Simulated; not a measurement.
An input:

```yaml
crystal:
  lattice:
    - [0.0, 2.916058825, 2.916058825]
    - [2.916058825, 0.0, 2.916058825]
    - [2.916058825, 2.916058825, 0.0]
  atoms:
    - { symbol: W, position: [0.125, 0.125, 0.125] }
    - { symbol: W, position: [0.875, 0.875, 0.875] }
hamiltonian:
  xc: pbe
  pseudopotentials:
    kind: paw_fr
    paw:
      W: "pseudopotentials/W.paw"
basis:
  ecutwfc: 420
  fft_grid_basis: typed
kpoints:
  mp_grid: { grid: [9, 9, 9], shift: [0, 0, 0] }
magnetization:
  noncollinear: true
  spin_orbit: true
scf:
  occupations: { method: fermi_dirac, width: 0.1 }
```

Output

```
Engine: dft, x86_64-unknown-linux-gnu
Pseudopotentials: kind: paw_fr
Pseudopotential: W, paw_fr, valence charge 14, recommended cutoff 420 eV (normal) 
Functional definition: PBE
  parameter kappa = 0.804
  parameter beta = 0.06672455060314922
  exchange = pbe_x(kappa = kappa, mu = beta*pi^2/3)
  correlation = pbe_c(beta = beta)
non-collinear run that drives no moment, with spin-orbit: no starting moment large enough to seed its density (crystal.atoms[].spin), no starting occupations that ask for one, no magnetisation constraint and no magnetic field, so the semilocal B_xc is pinned to zero
Crystal: 2 atoms, lattice volume = 49.593 Å³
Basis set: ecut = 420 eV, 941 PW (Γ)
Bands: 36, of which v1, the nominal top of the filled ones, is band 28 counted from 1 (27 counted from 0)
Symmetry: 48 space group operations + 48 with time reversal
Magnetic group: BNS 227.129 (UNI 1631), of the structure as read, at distance tolerance 3.7e-5 Å
k-points: 35 of 729
Projection manifold: j_resolved (fully-relativistic pseudo-atomic orbitals)
Non-local potential: W, projectors of the file, l = 0: 3, l = 1: 4, l = 2: 4, l = 3: 2
PAW form: soft (Blöchl's): semilocal exchange-correlation on the pseudo side does not see the compensation charge
PAW one-centre angular grid: W, 590 points (default); XC on 64 Gauss nodes
Initial density: superposition of atomic densities (chi_scale 0.1, normalization cell)
Initial wavefunctions: pseudopotential atomic-orbital guess
Functional: x = pbe(κ = 0.804, μ = 0.2195149727645171), c = pbe(β = 0.06672455060314922)
SCF iter   1: F=—  HF=-20813.774946 eV  |F-HF|=—  |Δ(HF+E_count)|=         —  Δρ=4.64e-2  dr2=8.44e-1  dr2_m=0.00e0 (ungated)  ethr=3.10e-3  |M|=0.00e0 ∫|m|=0.00e0 μB  |m|>n=0.0e0 m-floor=0.0e0 τ_xc=0.0e0  β_m=0.30  ⟨swp⟩=6.0  Hψ=2946  notcnv=0
spin=Noncollinear: Kerker preconditioning applied to the charge; magnetization (m_x, m_y, m_z) channels mix plain (no charge-response kernel on spin).
SCF iter   2: F=—  HF=-20813.712975 eV  |F-HF|=—  |Δ(HF+E_count)|=   6.20e-2  Δρ=3.59e-2  dr2=5.26e-1  dr2_m=0.00e0 (ungated)  ethr=3.01e-3  |M|=0.00e0 ∫|m|=0.00e0 μB  |m|>n=0.0e0 m-floor=0.0e0 τ_xc=0.0e0  β_m=0.62  ⟨swp⟩=1.0  Hψ=770  notcnv=0
SCF iter   3: F=—  HF=-20813.587327 eV  |F-HF|=—  |Δ(HF+E_count)|=   1.26e-1  Δρ=3.41e-3  dr2=8.31e-3  dr2_m=0.00e0 (ungated)  ethr=1.88e-3  |M|=0.00e0 ∫|m|=0.00e0 μB  |m|>n=0.0e0 m-floor=0.0e0 τ_xc=0.0e0  β_m=0.82  ⟨swp⟩=2.1  Hψ=973  notcnv=0
SCF iter   4: F=—  HF=-20813.587820 eV  |F-HF|=—  |Δ(HF+E_count)|=   4.93e-4  Δρ=1.60e-3  dr2=1.50e-3  dr2_m=0.00e0 (ungated)  ethr=2.97e-5  |M|=0.00e0 ∫|m|=0.00e0 μB  |m|>n=0.0e0 m-floor=0.0e0 τ_xc=0.0e0  β_m=0.91  ⟨swp⟩=2.2  Hψ=991  notcnv=0
SCF iter   5: F=—  HF=-20813.588339 eV  |F-HF|=—  |Δ(HF+E_count)|=   5.19e-4  Δρ=3.48e-4  dr2=8.73e-5  dr2_m=0.00e0 (ungated)  ethr=5.34e-6  |M|=0.00e0 ∫|m|=0.00e0 μB  |m|>n=0.0e0 m-floor=0.0e0 τ_xc=0.0e0  β_m=0.96  ⟨swp⟩=2.0  Hψ=765  notcnv=0
SCF iter   6: F=—  HF=-20813.588397 eV  |F-HF|=—  |Δ(HF+E_count)|=   5.83e-5  Δρ=9.01e-5  dr2=2.28e-6  dr2_m=0.00e0 (ungated)  ethr=3.12e-7  |M|=0.00e0 ∫|m|=0.00e0 μB  |m|>n=0.0e0 m-floor=0.0e0 τ_xc=0.0e0  β_m=0.98  ⟨swp⟩=2.0  Hψ=839  notcnv=0
SCF iter   7: F=-20813.588403 eV  HF=-20813.588403 eV  |F-HF|=1.51e-7  |Δ(HF+E_count)|=   5.72e-6  Δρ=1.36e-5  dr2=5.47e-8  dr2_m=0.00e0 (ungated)  ethr=3.57e-10  |M|=0.00e0 ∫|m|=0.00e0 μB  |m|>n=0.0e0 m-floor=0.0e0 τ_xc=0.0e0  ⟨swp⟩=1.8  Hψ=1836  notcnv=0
SCF 1 converged in 7 iterations: F = -20813.588403 eV  dr2 = 5.47e-8
SCF converged after 7 iterations
Magnetization: |M| = 0.0000 μB,  M = (+0.0000, +0.0000, +0.0000) μB
Absolute magnetization: 0.0000 μB (∫|m|)
  site 0: m = (+0.0000, +0.0000, +0.0000) μB, |m| = 0.0000 μB  (R = 1.04 Å)
  site 1: m = (+0.0000, +0.0000, +0.0000) μB, |m| = 0.0000 μB  (R = 1.04 Å)
Free energy (F): -20813.588403 eV
Harris-Foulkes:  -20813.588403 eV  (|F-HF|=1.51e-7)
Internal energy: -20813.488231 eV  (E = F + TS)
E sigma→0 (E₀):  -20813.538317 eV
Entropy (-TS):   -0.100172 eV (-50.086 meV/atom)
Fermi energy:    12.361600 eV
--- Per-component energies (eV) ---
  E_band       = -419.166379
  E_kinetic    = 892.205966
  E_local      = -2215.838603  (includes V_loc(G=0)·N_el)
  E_nonlocal   = 1.497090
  E_hartree    = 810.253170
  E_xc         = -526.924512
  E_vxc        = -469.161211  (∫ρ·V_xc dr)
  E_paw        = -17167.853749  (= ΣΔE_a)
  E_vpaw       = -248.377527  (= ΣTr[D̂ρ^β])
  E_aug_tail   = -0.000123  (compensation charges beyond the density's cutoff)
  E_ewald      = -2606.827469
  E_smearing   = -0.100172  (= −TS)
  E_closure    = 0.000000  (closes the sum)
  Σ components = -20813.588403   (vs F -20813.588403, Δ=0.00e0)
```

Launched by

```sh
dft run input.yaml --threads 1 --pin off --max-ram 3584MiB --backend cpu --events-out ev --progress --plain --runs-dir out
```

On 1 thread of Intel(R) Xeon(R) Platinum 8259CL CPU @ 2.50GHz (Skylake/Cascade Lake) (shared host) this took about 9.3 s of wall time and 8.5 s of CPU time.
